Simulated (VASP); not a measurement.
A run of VASP 6.6.1 is set up as follows.

INCAR

```
ALGO = Normal ; DIPOL = 0.5 0.5 0.500
EDIFF = 1E-6 ; ENCUT = 520
GGA = PE ; IDIPOL = 3
ISIF = 2 ; ISMEAR = 0
IVDW = 12 ; LASPH = T
LCHARG = F ; LDIPOL = T
LREAL = F ; LWAVE = F
NBANDS = 18 ; NELM = 100
PREC = Accurate ; SIGMA = 0.1
```

File KPOINTS:

```
k-points
0
Gamma
  6 6 1
```

The input POSCAR:

```
TaS2
1.0
    3.5367752000      0.0000000000      0.0000000000
   -1.7683876000      3.0629371707      0.0000000000
    0.0000000000      0.0000000000     32.0000000000
Ta S
1 2
Direct
    0.0000000000      0.0000000000      0.5000000000
    0.3333333333      0.6666666667      0.5518812755
    0.3333333333      0.6666666667      0.4481187245
```

Potentials or basis: VASP PAW PBE potentials, release 64 (Ta_pv, S).

The run is started by

```sh
$ cat potpaw_PBE.64/Ta_pv/POTCAR potpaw_PBE.64/S/POTCAR > POTCAR
$ mpirun -np 1 vasp_std > vasp.out
```

Problem. What does it give for the band gap on the k mesh?

Solution. None (metal or under the smearing width).

Problem. What does it give for the largest force?

Solution. 2.137 eV/Å.

Problem. What does it give for the dispersion energy per atom?

Solution. -0.245 eV.

Forces in eV/Å, atoms in the order of the input:
```
Ta   0.000  0.000  0.000
S    0.000  0.000 -2.137
S    0.000  0.000  2.137
```

Spin-orbit coupling is left out, which matters for the levels of Ta.

The PBE+D3(BJ) single point behind this (3 atoms in its input) needed 46 s on one MPI rank of AMD EPYC 9R45 (Zen 5). The host was shared with other jobs, which can slow a run.
